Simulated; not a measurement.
# Free carriers and the phonons of GaN (P6_3mc)

Aim: how far do free carriers move the optical modes of GaN (P6_3mc)?

Main program and level: unnamed code; DFT LDA, scalar-relativistic, plane waves, PAW; PAW set soft_1.

The database entry behind the starting cell differs from later determinations by our own check (about 0.3 % short, ideal inner coordinate), so it need not match the best structure at ambient conditions.

## (1) The structure

The structure is hexagonal, space group P6_3mc (No. 186). Conventional cell: a = 3.180 Å, b = 3.180 Å, c = 5.166 Å, α = 90.00°, β = 90.00°, γ = 120.00°. Nearest to N lie 4 Ga at 1.94 to 1.95 Å. Nearest to Ga lie 4 N at 1.94 to 1.95 Å. Farther neighbours and most contacts between anions are not listed.

As a file:

```cif
data_structure
_symmetry_space_group_name_H-M 'P 1'
_symmetry_Int_Tables_number 1
_cell_length_a 3.1800
_cell_length_b 3.1800
_cell_length_c 5.1660
_cell_angle_alpha 90.000
_cell_angle_beta 90.000
_cell_angle_gamma 120.000
_cell_volume 45.24
loop_
_atom_site_label
_atom_site_type_symbol
_atom_site_fract_x
_atom_site_fract_y
_atom_site_fract_z
_atom_site_occupancy
N1 N 0.33333 0.66667 0.37500 1
N2 N 0.66667 0.33333 0.87500 1
Ga3 Ga 0.33333 0.66667 0.00000 1
Ga4 Ga 0.66667 0.33333 0.50000 1
```

## (2) Relaxation

The cell and atoms are relaxed, since residual forces and stress would shift the frequencies.

The input, input.yaml:

```yaml
crystal:
  lattice:
    - [3.18, 0.0, 0.0]
    - [-1.59, 2.753960784, 0.0]
    - [0.0, 0.0, 5.166]
  atoms:
    - { symbol: "N", position: [0.33333333, 0.66666667, 0.375] }
    - { symbol: "N", position: [0.66666667, 0.33333333, 0.875] }
    - { symbol: Ga, position: [0.33333333, 0.66666667, 0.0] }
    - { symbol: Ga, position: [0.66666667, 0.33333333, 0.5] }
kpoints:
  mp_grid: { grid: [12, 12, 6] }
hamiltonian:
  xc: lda
  pseudopotentials: { kind: paw, paw: { folder: soft_1 }, xc_functional: pbe }
scf:
  occupations: { method: gaussian, width: 0.02 }
output:
  forces: true
  stress: true
  eigenvalues: true
  write_density: true
  write_potential: true
  elf: true
  volumetric_format: npy
relax:
  adjacent_minimum: "off"
  f_tol: 0.005
  max_steps: 80
  cell: { stress_tol: 0.05 }
```

Launch:

```
dft run input.yaml --threads 8 --pin off --max-ram 16384MiB --backend cpu --events-out ev --progress --plain --runs-dir out
```

Numbers of over 12 decimals in the logs are rounded to 6 here.

The program printed:

```text
Engine: dft, x86_64-unknown-linux-gnu
Pseudopotentials: kind: paw
Pseudopotential: N, paw, valence charge 5, recommended cutoff 420 eV (normal), soft_1/N.paw
Pseudopotential: Ga, paw, valence charge 13, recommended cutoff 420 eV (normal), soft_1/Ga.paw
Functional definition: SPW92
  exchange = slater_x
  correlation = pw_c
Crystal: 4 atoms, lattice volume = 45.242 Å³
Basis set: ecut = 420 eV, 881 PW (Γ)
Bands: 22, of which v1, the nominal top of the filled ones, is band 18 counted from 1 (17 counted from 0)
Symmetry: 12 space group operations
Space group: P63mc (ITA 186), of the structure as read, at distance tolerance 3.6e-5 Å
k-points: 76 of 864 (time reversal used)
Non-local potential: N, projectors of the file, l = 0: 2, l = 1: 2, l = 2: 1
Non-local potential: Ga, projectors of the file, l = 0: 2, l = 1: 2, l = 2: 3, l = 3: 1
PAW form: soft (Blöchl's): semilocal exchange-correlation on the pseudo side does not see the compensation charge
PAW frozen core: N, regenerated for the run's functional, and the local potential with it (the file was generated under x = pbe(κ = 0.804, μ = 0.219515), c = pbe(β = 0.066725))
PAW frozen core: Ga, regenerated for the run's functional, and the local potential with it (the file was generated under x = pbe(κ = 0.804, μ = 0.219515), c = pbe(β = 0.066725))
PAW one-centre angular grid: N, 110 points (default); XC on 64 Gauss nodes
PAW one-centre angular grid: Ga, 590 points (default); XC on 64 Gauss nodes
Initial density: superposition of atomic densities (chi_scale 0.1, normalization cell, long waves kept (reshape's long-wave potential 0.00 eV rms))
Initial wavefunctions: pseudopotential atomic-orbital guess
Functional: x = slater, c = lda
SCF iter   1: F=—  HF=-8165.426054 eV  |F-HF|=—  |Δ(HF+E_count)|=         —  Δρ=1.04e-1  dr2=4.28e0  ethr=3.10e-3  ⟨swp⟩=4.8  Hψ=6801  notcnv=0
preconditioner: auto → Resta (q_TF=auto, 2.626 Å⁻¹)  ε∞=4.8  [insulator: Δε(μ)=2.819 eV  Ē_g=16.905 eV  σ=0.020 eV  W_gap=1.00  n_scr=22 (ndim 8)  ℏωp=33.1 eV  f_vac=0.000  D(μ)=0.00/eV (n_scr^D=0)  ε∞_Penn≈4.8]
SCF iter   2: F=—  HF=-8164.339999 eV  |F-HF|=—  |Δ(HF+E_count)|=    1.09e0  Δρ=4.45e-2  dr2=4.90e-1  ethr=3.10e-3  ⟨swp⟩=2.1  Hψ=3414  notcnv=0
SCF iter   3: F=—  HF=-8164.215907 eV  |F-HF|=—  |Δ(HF+E_count)|=   1.24e-1  Δρ=1.68e-2  dr2=9.81e-2  ethr=1.36e-3  ⟨swp⟩=2.0  Hψ=1992  notcnv=0
SCF iter   4: F=—  HF=-8164.182981 eV  |F-HF|=—  |Δ(HF+E_count)|=   3.29e-2  Δρ=2.76e-3  dr2=4.25e-3  ethr=2.72e-4  ⟨swp⟩=3.0  Hψ=3318  notcnv=0
SCF iter   5: F=—  HF=-8164.181310 eV  |F-HF|=—  |Δ(HF+E_count)|=   1.67e-3  Δρ=2.44e-3  dr2=1.47e-3  ethr=1.18e-5  ⟨swp⟩=2.0  Hψ=3334  notcnv=0
SCF iter   6: F=—  HF=-8164.181532 eV  |F-HF|=—  |Δ(HF+E_count)|=   2.22e-4  Δρ=6.82e-4  dr2=1.51e-4  ethr=4.08e-6  ⟨swp⟩=2.2  Hψ=2619  notcnv=0
SCF iter   7: F=—  HF=-8164.181534 eV  |F-HF|=—  |Δ(HF+E_count)|=   2.59e-6  Δρ=1.14e-4  dr2=6.07e-6  ethr=4.19e-7  ⟨swp⟩=2.4  Hψ=2829  notcnv=0
SCF iter   8: F=—  HF=-8164.181534 eV  |F-HF|=—  |Δ(HF+E_count)|=   1.71e-7  Δρ=1.36e-5  dr2=7.22e-8  ethr=2.78e-10  ⟨swp⟩=6.1  Hψ=11093  notcnv=0
SCF iter   9: F=-8164.181534 eV  HF=-8164.181534 eV  |F-HF|=7.09e-11  |Δ(HF+E_count)|=   3.34e-8  Δρ=1.50e-6  dr2=8.90e-10  ethr=2.01e-10  ⟨swp⟩=4.5  Hψ=9272  notcnv=0
SCF 1 converged in 9 iterations: F = -8164.181534 eV  dr2 = 8.90e-10
  greatest PAW one-centre occupation: 0.996 electrons in one spin orbital (limit 2), on the Ga atom at site 3 (counted from 0), in its partial waves of l = 2
relax step   1: F+E_penalty+E_count = -8164.18153433 eV  Δ(F+E_penalty+E_count) = +0.000e0 eV  max|allowed force component| = 1.258e-1 eV/Å  Δτ_max = 0.0000 Å  P = -4.473 GPa  Ω = 45.242 Å³  (9 SCF iters, dr2 threshold 1.00e-7 eV, accepted)
Crystal: 4 atoms, lattice volume = 44.617 Å³
Basis set: ecut = 420 eV, 869 PW (Γ)
Initial density: handed on by an earlier stage of this run
Initial wavefunctions: those handed on with the density
iter 1 solved again at ethr=9.52e-6 eV; its pass at ethr=3.10e-3 eV (dr2=3.43e-3 eV) is discarded
SCF iter   1: F=—  HF=-8164.197384 eV  |F-HF|=—  |Δ(HF+E_count)|=         —  Δρ=2.80e-3  dr2=3.72e-3  ethr=9.52e-6  ⟨swp⟩=2.2  Hψ=8491  notcnv=0
preconditioner: auto → Resta (q_TF=auto, 2.632 Å⁻¹)  ε∞=5.0  [insulator: Δε(μ)=2.088 eV  Ē_g=16.673 eV  σ=0.020 eV  W_gap=1.00  n_scr=22 (ndim 8)  ℏωp=33.4 eV  f_vac=0.005  D(μ)=0.00/eV (n_scr^D=0)  ε∞_Penn≈5.0]
SCF iter   2: F=—  HF=-8164.196332 eV  |F-HF|=—  |Δ(HF+E_count)|=   1.05e-3  Δρ=6.25e-4  dr2=1.74e-4  ethr=9.52e-6  ⟨swp⟩=2.0  Hψ=2417  notcnv=0
SCF iter   3: F=—  HF=-8164.196297 eV  |F-HF|=—  |Δ(HF+E_count)|=   3.51e-5  Δρ=3.42e-4  dr2=5.04e-5  ethr=4.84e-7  ⟨swp⟩=1.0  Hψ=1672  notcnv=0
SCF iter   4: F=—  HF=-8164.196287 eV  |F-HF|=—  |Δ(HF+E_count)|=   1.04e-5  Δρ=4.92e-5  dr2=1.08e-6  ethr=1.40e-7  ⟨swp⟩=2.3  Hψ=3064  notcnv=0
SCF iter   5: F=-8164.196286 eV  HF=-8164.196286 eV  |F-HF|=9.47e-8  |Δ(HF+E_count)|=   4.56e-7  Δρ=3.98e-5  dr2=3.48e-7  ethr=1.11e-9  ⟨swp⟩=9.0  Hψ=14232  notcnv=0
SCF 2 converged in 5 iterations: F = -8164.196286 eV  dr2 = 3.48e-7
  greatest PAW one-centre occupation: 0.996 electrons in one spin orbital (limit 2), on the Ga atom at site 2 (counted from 0), in its partial waves of l = 2
relax step   2: F+E_penalty+E_count = -8164.19628615 eV  Δ(F+E_penalty+E_count) = -1.475e-2 eV  max|allowed force component| = 9.265e-2 eV/Å  Δτ_max = 0.0002 Å  P = -1.823 GPa  Ω = 44.617 Å³  energy of the carried Pulay correction = +1.463e-3 eV  (5 SCF iters, dr2 threshold 4.00e-7 eV, accepted)
Crystal: 4 atoms, lattice volume = 44.186 Å³
Basis set: ecut = 420 eV, 845 PW (Γ)
iter 1 solved again at ethr=5.02e-6 eV; its pass at ethr=3.10e-3 eV (dr2=1.81e-3 eV) is discarded
SCF iter   1: F=—  HF=-8164.200772 eV  |F-HF|=—  |Δ(HF+E_count)|=         —  Δρ=2.05e-3  dr2=1.94e-3  ethr=5.02e-6  ⟨swp⟩=2.2  Hψ=8403  notcnv=0
preconditioner: auto → Resta (q_TF=auto, 2.637 Å⁻¹)  ε∞=5.0  [insulator: Δε(μ)=2.149 eV  Ē_g=16.742 eV  σ=0.020 eV  W_gap=1.00  n_scr=22 (ndim 8)  ℏωp=33.5 eV  f_vac=0.005  D(μ)=0.00/eV (n_scr^D=0)  ε∞_Penn≈5.0]
SCF iter   2: F=—  HF=-8164.200219 eV  |F-HF|=—  |Δ(HF+E_count)|=   5.53e-4  Δρ=4.91e-4  dr2=1.02e-4  ethr=5.02e-6  ⟨swp⟩=2.0  Hψ=2419  notcnv=0
SCF iter   3: F=—  HF=-8164.200199 eV  |F-HF|=—  |Δ(HF+E_count)|=   1.93e-5  Δρ=2.56e-4  dr2=2.73e-5  ethr=2.83e-7  ⟨swp⟩=1.3  Hψ=2089  notcnv=0
SCF iter   4: F=—  HF=-8164.200195 eV  |F-HF|=—  |Δ(HF+E_count)|=   4.42e-6  Δρ=5.00e-5  dr2=1.04e-6  ethr=7.58e-8  ⟨swp⟩=2.3  Hψ=3064  notcnv=0
SCF iter   5: F=-8164.200194 eV  HF=-8164.200194 eV  |F-HF|=5.82e-8  |Δ(HF+E_count)|=   7.36e-7  Δρ=3.24e-5  dr2=2.59e-7  ethr=1.11e-9  ⟨swp⟩=9.0  Hψ=14187  notcnv=0
SCF 3 converged in 5 iterations: F = -8164.200194 eV  dr2 = 2.59e-7
relax step   3: F+E_penalty+E_count = -8164.20019421 eV  Δ(F+E_penalty+E_count) = -3.908e-3 eV  max|allowed force component| = 3.441e-2 eV/Å  Δτ_max = 0.0019 Å  P = +0.135 GPa  Ω = 44.186 Å³  energy of the carried Pulay correction = +2.485e-3 eV  (5 SCF iters, dr2 threshold 4.00e-7 eV, accepted)
[...]
relax step   4: F+E_penalty+E_count = -8164.20023456 eV  Δ(F+E_penalty+E_count) = -4.034e-5 eV  max|allowed force component| = 1.763e-2 eV/Å  Δτ_max = 0.0007 Å  P = +0.057 GPa  Ω = 44.203 Å³  energy of the carried Pulay correction = +2.443e-3 eV  (3 SCF iters, dr2 threshold 2.25e-7 eV, accepted)
[...]
relax step   5: F+E_penalty+E_count = -8164.20023220 eV  Δ(F+E_penalty+E_count) = +2.358e-6 eV  max|allowed force component| = 2.567e-4 eV/Å  Δτ_max = 0.0008 Å  P = -0.001 GPa  Ω = 44.216 Å³  energy of the carried Pulay correction = +2.413e-3 eV  (4 SCF iters, dr2 threshold 4.05e-8 eV, accepted)
[...]
relax step   6: F+E_penalty+E_count = -8164.19805627 eV  Δ(F+E_penalty+E_count) = +2.176e-3 eV  max|allowed force component| = 2.204e-4 eV/Å  Δτ_max = 0.0000 Å  P = -0.074 GPa  Ω = 44.216 Å³  stress off target by 7.86e-2 GPa  SCF on the basis re-selected at this cell (its energy is not comparable with the rows above)  (6 SCF iters)
[...]
relax step   7: F+E_penalty+E_count = -8164.19809793 eV  Δ(F+E_penalty+E_count) = -4.166e-5 eV  max|allowed force component| = 2.181e-5 eV/Å  Δτ_max = 0.0000 Å  P = -0.001 GPa  Ω = 44.200 Å³  energy of the carried Pulay correction = +3.788e-5 eV  (4 SCF iters, dr2 threshold 1.54e-8 eV, accepted)
iter 1 solved again at ethr=1.68e-8 eV; its pass at ethr=3.10e-3 eV (dr2=6.06e-6 eV) is discarded
SCF iter   1: F=—  HF=-8164.198047 eV  |F-HF|=—  |Δ(HF+E_count)|=         —  Δρ=2.82e-6  dr2=1.25e-9  ethr=1.68e-8  ⟨swp⟩=3.0  Hψ=12143  notcnv=0
preconditioner: auto → Resta (q_TF=auto, 2.637 Å⁻¹)  ε∞=5.0  [insulator: Δε(μ)=2.134 eV  Ē_g=16.735 eV  σ=0.020 eV  W_gap=1.00  n_scr=22 (ndim 8)  ℏωp=33.5 eV  f_vac=0.006  D(μ)=0.00/eV (n_scr^D=0)  ε∞_Penn≈5.0]
SCF iter   2: F=—  HF=-8164.198047 eV  |F-HF|=—  |Δ(HF+E_count)|=   6.69e-7  Δρ=1.95e-6  dr2=6.50e-10  ethr=3.46e-12  ⟨swp⟩=2.1  Hψ=3091  notcnv=0
SCF iter   3: F=—  HF=-8164.198047 eV  |F-HF|=—  |Δ(HF+E_count)|=  2.73e-11  Δρ=9.80e-7  dr2=1.65e-10  ethr=1.81e-12  ⟨swp⟩=2.1  Hψ=2527  notcnv=0
SCF iter   4: F=-8164.198047 eV  HF=-8164.198047 eV  |F-HF|=1.36e-11  |Δ(HF+E_count)|=  4.64e-11  Δρ=4.35e-7  dr2=3.04e-11  ethr=1.00e-12  ⟨swp⟩=4.0  Hψ=7337  notcnv=0
SCF 8 converged in 4 iterations: F = -8164.198047 eV  dr2 = 3.04e-11
relax step   8: F+E_penalty+E_count = -8164.19804674 eV  Δ(F+E_penalty+E_count) = +5.120e-5 eV  max|allowed force component| = 1.990e-5 eV/Å  Δτ_max = 0.0000 Å  P = -0.002 GPa  Ω = 44.200 Å³  stress off target by 2.63e-3 GPa  SCF on the basis re-selected at this cell (its energy is not comparable with the rows above)  (4 SCF iters)
basis re-selected at this cell: Δ(F+E_penalty+E_count) = +5.120e-5 eV, ΔP = -0.001 GPa vs the last step (what re-selecting the basis moved, of the pressure what is left beyond the Pulay correction that the steps carried, after the strain that the cell walked since its last selection, with what the two solves' SCF thresholds leave and, on support functions, any second-order correction that the steps lacked; it is no m [...]
SCF converged after 4 iterations
Free energy (F): -8164.198047 eV
Harris-Foulkes:  -8164.198047 eV  (|F-HF|=1.36e-11)
Internal energy: -8164.198047 eV  (E = F + TS)
E sigma→0 (E₀):  -8164.198047 eV
Fermi energy:    10.895018 eV
--- Per-component energies (eV) ---
  E_band       = -9.233499
  E_kinetic    = 483.747217
  E_local      = -2787.192130  (includes V_loc(G=0)·N_el)
  E_nonlocal   = -103.463403
  E_hartree    = 1770.399798
  E_xc         = -243.693827
  E_vxc        = -262.890756  (∫ρ·V_xc dr)
  E_paw        = -4078.923738  (= ΣΔE_a)
  E_vpaw       = -880.235392  (= ΣTr[D̂ρ^β])
  E_aug_tail   = 0.001302  (compensation charges beyond the density's cutoff)
  E_ewald      = -3208.690316
  E_core_change = 3.617051  (= ΣΔE_core)
  E_smearing   = -0.000000  (= −TS)
  E_closure    = 0.000000  (closes the sum)
  Σ components = -8164.198047   (vs F -8164.198047, Δ=0.00e0)
--- Forces (eV/Å), atoms counted from 1 ---
  atom   1  N      0.00000000     0.00000000     0.00001890
  atom   2  N      0.00000000    -0.00000000     0.00001890
  atom   3  Ga     0.00000000    -0.00000000    -0.00002091
  atom   4  Ga     0.00000000     0.00000000    -0.00002091
  max |Σ_I F_I| component: 4.02e-6 eV/Å
--- Stress (GPa, compression-positive) ---
       -0.002626      -0.000000      -0.000000
       -0.000000      -0.002626       0.000000
       -0.000000       0.000000       0.000550
  P = ⅓ Tr σ = -0.0016 GPa (-0.016 kbar)
--- Band table (eV; the first three rows and the last of 76) ---
  k-point 0: bands = [... 14 lower, 8.7434, 9.7748, 9.8278, 9.8278, 11.9621, 14.2038, 19.0454, 19.7429]
  k-point 1: bands = [... 14 lower, 8.8127, 8.9829, 9.7516, 9.7516, 12.6105, 14.2604, 18.8514, 19.7757]
  k-point 2: bands = [... 14 lower, 9.0042, 9.0042, 9.5466, 9.5466, 13.5878, 14.3578, 18.4439, 18.8542]
  k-point 75: bands = [... 14 lower, 5.4096, 5.4096, 8.2630, 8.2630, 16.3163, 16.3163, 17.0845, 17.0845]
--- Relaxed structure (6 steps of the walk, 6 accepted, 2 SCFs on fresh bases) ---
  F+E_penalty+E_count = -8164.19804674 eV   max|allowed force component| = 1.990e-5 eV/Å   (the final SCF, on the basis selected at the relaxed cell)
  cell:  # Å, volume = 44.2004 Å³
    - [3.151650, 5.245850002780551e-19, -5.842758409093111e-18]
    - [-1.575825, 2.729409, 2.921379204546554e-18]
    - [-9.491726396718286e-18, 0, 5.138303]
  atoms:
    - { symbol: N, position: [0.333333, 0.666667, 0.375699] }
    - { symbol: N, position: [0.666667, 0.333333, 0.875699] }
    - { symbol: Ga, position: [0.333333, 0.666667, -0.000699071] }
    - { symbol: Ga, position: [0.666667, 0.333333, 0.499301] }
```

It took 10 s on 8 threads of Intel Xeon at 2.70GHz, shared host; peak memory 0.54 GiB.

Relaxation path:

| step | energy less that of the first step (eV) | largest force component (eV/Å) | pressure (GPa) | volume (Å³) |
| --- | --- | --- | --- | --- |
| 1 | 0.0000 | 0.1258 | -4.47 | 45.24 |
| 2 | -0.0148 | 0.0926 | -1.82 | 44.62 |
| 3 | -0.0187 | 0.0344 | 0.13 | 44.19 |
| 4 | -0.0187 | 0.0176 | 0.06 | 44.20 |
| 5 | -0.0187 | 0.0003 | 0.00 | 44.22 |
| 6* | -0.0165 | 0.0002 | -0.07 | 44.22 |
| 7 | -0.0166 | 0.0000 | 0.00 | 44.20 |
| 8* | -0.0165 | 0.0000 | 0.00 | 44.20 |

Relaxation steps marked * repeat the geometry before them on a plane-wave basis chosen anew for their cell, so energy and pressure can jump there.

The run keeps the 12 symmetry operations that it works with, so distortions that break them were not tested.

| conventional cell, symmetrised | before | after | change |
| --- | --- | --- | --- |
| a (Å) | 3.180 | 3.152 | -0.9 % |
| b (Å) | 3.180 | 3.152 | -0.9 % |
| c (Å) | 5.166 | 5.138 | -0.5 % |
| volume (Å³/atom) | 11.31 | 11.05 | -2.3 % |

The relaxed structure:

```xyz
4
Lattice="3.1516 0.0000 0.0000 -1.5758 2.7294 0.0000 0.0000 0.0000 5.1383" Properties=species:S:1:pos:R:3 pbc="T T T"
N     0.0000    1.8196    1.9305
N     1.5758    0.9098    4.4996
Ga    0.0000    1.8196   -0.0036
Ga    1.5758    0.9098    2.5656
```

Numbers from this step:

- pressure: -0.001567 GPa
- gap on the k-mesh: 2.134 eV
- volume per atom: 11.05 Å³

ELF in the ac plane at fractional y = 0.333, with atoms of N and Ga within 0.2 Å of it. It is the smooth field of the valence electrons, not physical close to the nuclei.

Ten even steps from '0' (0.00) to '9' (0.82):
```
4222236899889997
5222247997436998
5322248995104898
6311258996215898
5211247998768998
4211136899999986
3100124689999875
1000012455665543
1100012223333322
1111112222112222
2222222210000122
2344332210000022
3456533210120012
4677653210000023
5777763210000123
5777764322111223
6777764322222224
5677654322222223
4566543211111123
3444432110000111
1233221100000001
1222211100000011
1222211122222211
2222222345555432
2222223578888764
3222234799999985
```
Columns run along a (3.2 Å), rows up along c (5.1 Å). Atoms in or near the plane, at fractional coordinates: N at (0.67, 0.88), Ga at (0.67, 0.50).

Valence density in the ac plane at fractional y = 0.333, with atoms of N and Ga within 0.2 Å of it. It is the smooth field of the valence electrons, not physical close to the nuclei.

Ten steps, logarithmic in the rise over the least value, from '_' (0 e/Å³) to '@' (44 e/Å³):
```
..............::::----==----::..
....____......::--========--::..
..________....::--==========::..
..__________..::--========--::..
____________....::--======--::..
______________..::--------::....
______________....::::::::....__
________________....::::......__
________________......::......__
______________....::----::::..__
______________..::==****++--....
____________..::==**%%@@##++::..
..________....::==##@@@@%%++::..
..............::==##%%@@##++::..
................::==****++--::..
..................::------::....
..............................__
____......______________________
________________________________
________________________________
________________________________
________________________________
________________________________
________________________________
____......____................__
..................::::::::::....
```
Columns run along a (3.2 Å), rows up along c (5.1 Å). Atoms in or near the plane, at fractional coordinates: N at (0.67, 0.88), Ga at (0.67, 0.50).

Electrostatic potential energy in the ac plane at fractional y = 0.333, with atoms of N and Ga within 0.2 Å of it. With pseudopotentials it is smooth inside the atoms' cores, unlike the true potential.

Values in eV, 22 rows by 16 columns, each cell a mean:
```
  6   3   2   2   3   5   7   7  -5 -19 -27 -28 -23 -10   4   8
  8   6   4   4   5   7   8   2 -16 -31 -33 -33 -33 -22  -3   8
 10   9   8   8   9   9  10   1 -18 -33 -33 -33 -33 -25  -5   9
 11  12  11  11  11  11  11   5 -12 -27 -33 -33 -30 -18   1  11
 13  13  12  12  13  13  12  10   1 -12 -20 -21 -15  -3   8  12
 13  13  13  13  13  13  12  11   9   5   1   0   3   8  11  12
 12  13  13  13  13  12  11   9   6   3   2   2   3   5   8  11
 11  12  13  13  12  11   9   4   1   3   6   6   4   1   2   7
  8  11  12  13  12  10   4   0   5  17  27  29  21   9   1   2
  6  11  12  12  11   8   1   2  17  36  40  40  37  24   5   0
  5  10  12  12  11   7   0   5  24  41  41  41  41  32  10   0
  6  10  11  11  11   8   1   3  19  38  40  41  39  26   7   0
  8  10  11  11  10   9   4   0   7  21  32  33  25  11   1   2
 10  11  11  11  11  10   8   3   1   4   8   9   5   1   2   7
 12  12  12  12  12  12  11   8   5   2   1   1   2   4   7  10
 13  13  13  13  13  13  12  11  10   9   7   7   8  10  11  12
 13  13  13  13  13  13  13  13  12  12  11  11  12  12  12  13
 12  12  11  11  11  12  12  13  13  13  13  13  13  13  13  12
 10   9   8   8   9  10  11  12  13  13  13  13  13  13  12  12
  8   6   4   4   5   7  10  11  12  13  13  13  13  13  12  11
  6   3   2   2   3   5   8  10  11  11  11  11  11  12  11   9
  5   2   1   1   2   4   7   9   8   3  -3  -4   0   7  10   9
```
Columns run along a (3.2 Å; values clipped at the 3rd and 97th percentile), rows up along c (5.1 Å). Atoms in or near the plane, at fractional coordinates: N at (0.67, 0.88), Ga at (0.67, 0.50).

In this step the volume went from 11.31 to 11.05 Å³/atom.

(Part 1 of 2 ends here.)

[Logs are printed without paths, hosts, clocks, repeated set-up lines and the standing remarks that a program may print on its own settings, such as how far it seeks lower states.]

[Hosts, paths, dates, database ids (printed as entryN), source tags and the programs' standing remarks are cut or masked in the printed files.]
